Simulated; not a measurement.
input.yaml

```yaml
crystal:
  lattice:
    - [14.0, 0.0, 0.0]
    - [0.0, 14.4, 0.0]
    - [0.0, 0.0, 14.8]
  atoms:
    - { symbol: Co, position: [0.5, 0.5, 0.5], spin: 1.0 }
  symmetry: { detect: false, time_reversal: true }
hamiltonian:
  xc: revpbe
  pseudopotentials:
    kind: paw
    paw:
      Co: "pseudopotentials/Co.paw"
basis:
  ecutwfc: 420
  fft_grid_basis: typed
kpoints:
  mp_grid: { grid: [1, 1, 1], shift: [0, 0, 0] }
magnetization:
  spin_polarized: true
scf:
  occupations: { method: fermi_dirac, width: 0.01 }
```

and its output:

```
Engine: dft, aarch64-unknown-linux-gnu
Pseudopotentials: kind: paw
Pseudopotential: Co, paw, valence charge 17, recommended cutoff 420 eV (normal) 
Functional definition: revPBE
  parameter kappa = 1.245
  parameter beta = 0.06672455060314922
  exchange = pbe_x(kappa = kappa, mu = beta*pi^2/3)
  correlation = pbe_c(beta = beta)
Crystal: 1 atoms, lattice volume = 2983.680 Å³
Basis set: ecut = 420 eV, 58327 PW (Γ)
Bands: 13, of which v1, the nominal top of the filled ones, is band 9 counted from 1 (8 counted from 0)
Symmetry: 1 space group operations
k-points: 1
Non-local potential: Co, projectors of the file, l = 0: 3, l = 1: 2, l = 2: 3, l = 3: 1
PAW form: soft (Blöchl's): semilocal exchange-correlation on the pseudo side does not see the compensation charge
PAW frozen core: Co, regenerated for the run's functional, and the local potential with it (the file was generated under x = pbe(κ = 0.804, μ = 0.2195149727645171), c = pbe(β = 0.06672455060314922))
PAW one-centre angular grid: Co, 590 points (default); XC on 64 Gauss nodes
Initial density: superposition of atomic densities (neutral atoms: chi_scale 0, normalization atom)
Starting moments: Σ|m| = 1 μB on 1 of 1 site
Initial wavefunctions: pseudopotential atomic-orbital guess
Functional: x = revpbe(κ = 1.245, μ = 0.2195149727645171), c = pbe(β = 0.06672455060314922)
SCF iter   1: F=—  HF=-5124.058084 eV  |F-HF|=—  |Δ(HF+E_count)|=         —  Δρ=1.77e-2 (↑1.77e-2 ↓8.54e-3)  dr2=2.05e0  dr2_m=4.68e0  M=3.000 μB ∫|m|=3.012 μB  β_m=0.30  ethr=3.10e-3  ⟨swp⟩=6.5  Hψ=191  notcnv=0
Mixer restart at iter 1: flushing history
SCF iter   2: F=—  HF=-5124.499316 eV  |F-HF|=—  |Δ(HF+E_count)|=   4.41e-1  Δρ=1.15e-2 (↑9.33e-3 ↓1.15e-2)  dr2=6.17e-2  dr2_m=2.95e0  M=3.000 μB ∫|m|=3.014 μB  β_m=0.52  ethr=3.10e-3  ⟨swp⟩=3.5  Hψ=80  notcnv=0
SCF iter   3: F=—  HF=-5124.225466 eV  |F-HF|=—  |Δ(HF+E_count)|=   2.74e-1  Δρ=7.85e-3 (↑7.85e-3 ↓5.13e-3)  dr2=3.51e0  dr2_m=7.27e-2  M=3.000 μB ∫|m|=3.011 μB  β_m=0.47  ethr=3.63e-4  ⟨swp⟩=4.0  Hψ=78  notcnv=0
SCF iter   4: F=—  HF=-5124.576525 eV  |F-HF|=—  |Δ(HF+E_count)|=         —  Δρ=6.16e-3 (↑2.97e-4 ↓6.16e-3)  dr2=1.72e-1  dr2_m=2.60e-1  M=3.000 μB ∫|m|=3.040 μB  β_m=0.47  ethr=3.63e-4  ⟨swp⟩=4.5  Hψ=95  notcnv=0
Mixer restart at iter 4: flushing history
SCF iter   5: F=—  HF=-5125.195625 eV  |F-HF|=—  |Δ(HF+E_count)|=         —  Δρ=3.59e-3 (↑5.11e-4 ↓3.59e-3)  dr2=6.92e-2  dr2_m=9.08e-2  M=3.000 μB ∫|m|=3.042 μB  β_m=1.00  ethr=3.63e-4  ⟨swp⟩=3.5  Hψ=60  notcnv=0
SCF iter   6: F=—  HF=-5125.092104 eV  |F-HF|=—  |Δ(HF+E_count)|=   1.04e-1  Δρ=3.11e-3 (↑8.57e-4 ↓3.11e-3)  dr2=3.04e-1  dr2_m=4.10e-2  M=3.000 μB ∫|m|=3.042 μB  β_m=0.47  ethr=2.94e-4  ⟨swp⟩=3.0  Hψ=59  notcnv=0
SCF iter   7: F=—  HF=-5125.189720 eV  |F-HF|=—  |Δ(HF+E_count)|=   9.76e-2  Δρ=3.01e-3 (↑2.54e-3 ↓3.01e-3)  dr2=5.62e-1  dr2_m=8.37e-3  M=3.000 μB ∫|m|=3.059 μB  β_m=0.31  ethr=2.94e-4  ⟨swp⟩=5.0  Hψ=89  notcnv=0  defer=1
SCF iter   8: F=—  HF=-5125.121837 eV  |F-HF|=—  |Δ(HF+E_count)|=   6.79e-2  Δρ=7.53e-4 (↑4.03e-4 ↓7.53e-4)  dr2=1.07e-2  dr2_m=7.60e-3  M=3.000 μB ∫|m|=3.047 μB  β_m=0.55  ethr=2.94e-4  ⟨swp⟩=3.5  Hψ=66  notcnv=0  defer=1
SCF iter   9: F=—  HF=-5125.137708 eV  |F-HF|=—  |Δ(HF+E_count)|=   1.59e-2  Δρ=2.06e-4 (↑1.32e-4 ↓2.06e-4)  dr2=5.14e-4  dr2_m=6.65e-4  M=3.000 μB ∫|m|=3.050 μB  β_m=0.78  ethr=6.32e-5  ⟨swp⟩=4.0  Hψ=64  notcnv=0  defer=1
SCF iter  10: F=—  HF=-5125.137850 eV  |F-HF|=—  |Δ(HF+E_count)|=   1.42e-4  Δρ=2.43e-4 (↑1.19e-5 ↓2.43e-4)  dr2=1.21e-3  dr2_m=4.08e-4  M=3.000 μB ∫|m|=3.049 μB  β_m=0.78  ethr=3.02e-6  ⟨swp⟩=2.0  Hψ=38  notcnv=0  defer=1
SCF iter  11: F=—  HF=-5125.138182 eV  |F-HF|=—  |Δ(HF+E_count)|=   3.32e-4  Δρ=1.07e-4 (↑9.18e-6 ↓1.07e-4)  dr2=2.10e-4  dr2_m=8.10e-5  M=3.000 μB ∫|m|=3.049 μB  β_m=0.89  ethr=3.02e-6  ⟨swp⟩=2.5  Hψ=46  notcnv=0  defer=1
SCF iter  12: F=—  HF=-5125.138298 eV  |F-HF|=—  |Δ(HF+E_count)|=   1.15e-4  Δρ=2.35e-5 (↑1.14e-5 ↓2.35e-5)  dr2=4.39e-6  dr2_m=6.68e-6  M=3.000 μB ∫|m|=3.048 μB  β_m=0.94  ethr=1.23e-6  ⟨swp⟩=3.0  Hψ=51  notcnv=0  defer=1
SCF iter  13: F=—  HF=-5125.138316 eV  |F-HF|=—  |Δ(HF+E_count)|=   1.82e-5  Δρ=7.88e-6 (↑1.26e-6 ↓7.88e-6)  dr2=4.48e-7  dr2_m=5.51e-7  M=3.000 μB ∫|m|=3.048 μB  β_m=0.97  ethr=2.58e-8  ⟨swp⟩=3.0  Hψ=48  notcnv=0  defer=1
SCF iter  14: F=—  HF=-5125.138317 eV  |F-HF|=—  |Δ(HF+E_count)|=   1.25e-6  Δρ=2.23e-6 (↑3.96e-7 ↓2.23e-6)  dr2=5.47e-8  dr2_m=3.78e-8  M=3.000 μB ∫|m|=3.048 μB  β_m=0.99  ethr=2.63e-9  ⟨swp⟩=2.0  Hψ=42  notcnv=0  defer=1
SCF iter  15: F=—  HF=-5125.138317 eV  |F-HF|=—  |Δ(HF+E_count)|=   1.53e-7  Δρ=1.34e-6 (↑4.47e-7 ↓1.34e-6)  dr2=6.92e-8  dr2_m=1.32e-8  M=3.000 μB ∫|m|=3.048 μB  β_m=0.99  ethr=3.22e-10  ⟨swp⟩=2.5  Hψ=44  notcnv=0  defer=1
SCF iter  16: F=—  HF=-5125.138317 eV  |F-HF|=—  |Δ(HF+E_count)|=   3.01e-8  Δρ=1.27e-6 (↑4.82e-7 ↓1.27e-6)  dr2=4.91e-8  dr2_m=1.02e-8  M=3.000 μB ∫|m|=3.048 μB  β_m=1.00  ethr=3.22e-10  ⟨swp⟩=3.0  Hψ=52  notcnv=0  defer=1
SCF iter  17: F=-5125.138317 eV  HF=-5125.138317 eV  |F-HF|=2.40e-8  |Δ(HF+E_count)|=   5.38e-8  Δρ=1.38e-6 (↑4.14e-7 ↓1.38e-6)  dr2=4.04e-8  dr2_m=1.11e-8  M=3.000 μB ∫|m|=3.048 μB  ethr=2.89e-10  ⟨swp⟩=1.0  Hψ=76  notcnv=0
SCF 1 converged in 17 iterations: F = -5125.138317 eV  dr2 = 4.04e-8
iteration 17: the least curvature of the free energy that was read at this close is 0.001 (0.045 in the run's own bands): near zero (its residual is 0.006), and the free energy falls along no way that was tried (none was if the reading's last walks met no value under 0.05)
SCF converged after 17 iterations
Magnetization: 3.0000 μB (10.0000 up, 7.0000 down)
Absolute magnetization: 3.0479 μB (∫|ρ↑−ρ↓|, with the PAW one-centre terms)
Spin contamination: 0.0047 ħ² per cell (⟨S²⟩ above its minimum at these occupations)
Per-site moments (μB) at R_I (Å): [(3.000000853686973, 5.775)]
Free energy (F): -5125.138317 eV
Harris-Foulkes:  -5125.138317 eV  (|F-HF|=2.40e-8)
Internal energy: -5125.138317 eV  (E = F + TS)
E sigma→0 (E₀):  -5125.138317 eV
Entropy (-TS):   -0.000000 eV (-0.000 meV/atom)
Fermi energy:    -3.876566 eV
--- Per-component energies (eV) ---
  E_band       = -615.616087
  E_kinetic    = 447.211714
  E_local      = -7071.795364  (includes V_loc(G=0)·N_el)
  E_nonlocal   = 471.274727
  E_hartree    = 3121.341287
  E_xc         = -152.482786
  E_vxc        = -195.481248  (∫ρ·V_xc dr)
  E_paw        = -1530.891818  (= ΣΔE_a)
  E_vpaw       = -509.493917  (= ΣTr[D̂ρ^β])
  E_aug_tail   = 0.000091  (compensation charges beyond the density's cutoff)
  E_ewald      = -409.763215
  E_core_change = -0.032954  (= ΣΔE_core)
  E_smearing   = -0.000000  (= −TS)
  E_closure    = 0.000000  (closes the sum)
  Σ components = -5125.138317   (vs F -5125.138317, Δ=0.00e0)
--- Band table (eV) ---
  k-point 0 ↑: bands = ["-99.7874", "-63.1132", "-63.0623", "-63.0618", "-6.6376", "-6.6372", "-5.9004", "-5.5851", "-5.5850", "-4.8714", "-1.1054", "-1.1049", "-0.8578"]
  k-point 0 ↓: bands = ["-97.2062", "-60.5516", "-60.5513", "-60.4587", "-4.2799", "-4.2796", "-4.0473", "-3.7058", "-2.9349", "-2.9343", "-0.6145", "-0.3876", "-0.3840"]
```

Command:

```sh
dft run input.yaml --threads 4 --pin off --max-ram 8192MiB --backend cpu --events-out ev --progress --plain --runs-dir out
```

On 4 threads of Arm Neoverse V2 (shared host) this took about 22 s of wall time and 79 s of CPU time, with 1.6 GiB at the peak.
